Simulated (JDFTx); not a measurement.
## NbW in JDFTx: convergence with cutoff

Crystal: NbW.

```xyz
2
Lattice="0.0000 2.6793 2.6793 2.6793 0.0000 2.6793 2.6793 2.6793 0.0000" Properties=species:S:1:pos:R:3 pbc="T T T"
Nb    0.0002    0.0034    0.0170
W     2.6672    2.6700    2.6887
```

The cell was built by a generator and needn't be a form met in nature.

The cell isn't the ideal one: atoms moved at random, drawn with an rms of 0.02 Å.

- Program: JDFTx 1.7.0 (patched build)
- Task: convergence study
- Functional: PBEsol
- Potentials or basis: PseudoDojo-SR-PBEsol-0.4-stringent with smoothed tails
- Cutoff: 435 eV
- Density cutoff: 3483 eV
- k mesh: 4 × 4 × 4
- Occupations: fermi-dirac, width 0.05 eV
- Spin: no spin polarisation

These are the settings of the first run; the series varies cutoff, with any setting tied to it.

Hardware: 1 thread of Arm Neoverse V1, on a shared host.

```tsv
cutoff	energy less the tightest run, at zero smearing (meV/atom)	pressure (GPa)	largest force (eV/Å)	SCF cycles	CPU time (s)	peak memory (GiB)
435.382 eV	3562.02	-76.96	0.293	13	40	0.06
544.228 eV	1306.79	-43.15	0.297	15	47	0.08
680.285 eV	302.13	-17.26	0.299	14	83	0.1
789.13 eV	81.20	-8.66	0.299	15	87	0.12
897.976 eV	18.28	-5.37	0.299	15	120	0.13
1006.82 eV	3.22	-4.34	0.300	15	130	0.15
1115.67 eV	0.75	-4.09	0.300	15	230	0.17
1278.93 eV	0.48	-4.07	0.300	15	240	0.21
1496.63 eV	0.00	-4.09	0.299	15	260	0.25
```

Against the tightest run, the energy stays within 1 meV/atom from 1115.67 eV on; the pressure stays within 0.1 GPa from 1115.67 eV on; the largest force stays within 0.005 eV/Å from 544.228 eV on. The tightest run that finished is the yardstick and may itself not be fully converged.

Caveat, for the tightest run too: the k mesh is coarse (spacing up to 0.51 Å⁻¹), so the values aren't converged. The run has no spin-orbit coupling, so splittings on W are missing.
